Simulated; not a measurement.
**Ti started on a Hf site and an O vacancy, 7.54 Å apart on the ideal sites in monoclinic HfO2, 95 atoms, charge 0 (first site at 0.639, 0.521, 0.604 in fractions of the cell)**

All numbers come from an electronic-structure code (PAW, plane waves, no spin–orbit coupling) at the single k point (¼, ¼, ¼) without its symmetry partners. The atoms were relaxed with PBEsol in a fixed cell; other functionals are single points on those atoms unless said otherwise. The valence top and gap of the host come from its small cell on a dense mesh, with the band extrema sought between the mesh points, lined up by the mean potential, PBEsol gap 3.97 eV, HSE06 gap 5.67 eV, r²SCAN gap 4.58 eV.

Cell: a = 10.192 Å, b = 10.353 Å, c = 10.541 Å, α = 90.00°, β = 99.61°, γ = 90.00°.

Nearest atoms after relaxation, from the placed atom (for vacancies from the middle of the vacant sites): O at 1.88 Å, O at 1.92 Å, O at 2.01 Å, O at 2.11 Å, O at 2.13 Å, O at 2.26 Å, O at 2.31 Å, Hf at 3.22 Å.

Chemical potentials μ are those of reference phases of the elements at zero temperature by the same functional (the usual solids, diamond for C, grey Sn, and the molecules H2, N2, O2, F2, Cl2, Br2 and S8).

```tsv
functional	E(defect) − E(host) − Σ nμ + q·E_VBM (eV)	monopole (eV)	alignment (eV)	formation energy at E_F = VBM (eV)	moment (μB)	wall time, shared host
PBEsol	8.17	0.00	0.00	8.17	0 (no spin)	23 s on NVIDIA H100 (relaxation)
HSE06	8.30	0.00	0.00	8.30	0 (no spin)	120 s on NVIDIA H100
r²SCAN	8.61	0.00	0.00	8.61	0 (no spin)	13 s on NVIDIA H100
```

HSE06 one-electron levels near the gap (the ten most localised at most), from the host's valence top:

```
level (eV)  spin  filling  atoms sharing it  element of the atom with most weight
     -0.21  both     2.00              23.8                                     O
     -0.17  both     2.00              27.3                                     O
      3.47  both     2.00               7.0                                    Hf
      4.55  both     0.00               1.7                                    Ti
      4.69  both     0.00               1.9                                    Ti
      5.18  both     0.00               1.9                                    Ti
      5.85  both     0.00              39.5                                spread
      5.91  both     0.00              22.4                                    Ti
      5.96  both     0.00              61.4                                spread
```

r²SCAN one-electron levels near the gap (the ten most localised at most), from the host's valence top:

```tsv
level (eV)	spin	filling	atoms sharing it	element of the atom with most weight
-0.21	both	2.00	22.0	O
-0.16	both	2.00	25.5	O
2.98	both	2.00	7.2	Hf
3.32	both	0.00	1.7	Ti
3.50	both	0.00	1.9	Ti
3.99	both	0.00	1.9	Ti
4.72	both	0.00	38.9	spread
4.79	both	0.00	19.6	Ti
4.84	both	0.00	59.7	spread
```

The runs had no spin polarisation though PBEsol leaves holes or close levels at the Fermi level; a state of higher spin may be lower.

All elements are taken at their own reference at once; growth conditions shift these energies, within the limits that competing phases set.

One k point and a cell of this size can leave errors of several tenths of an eV in such numbers.
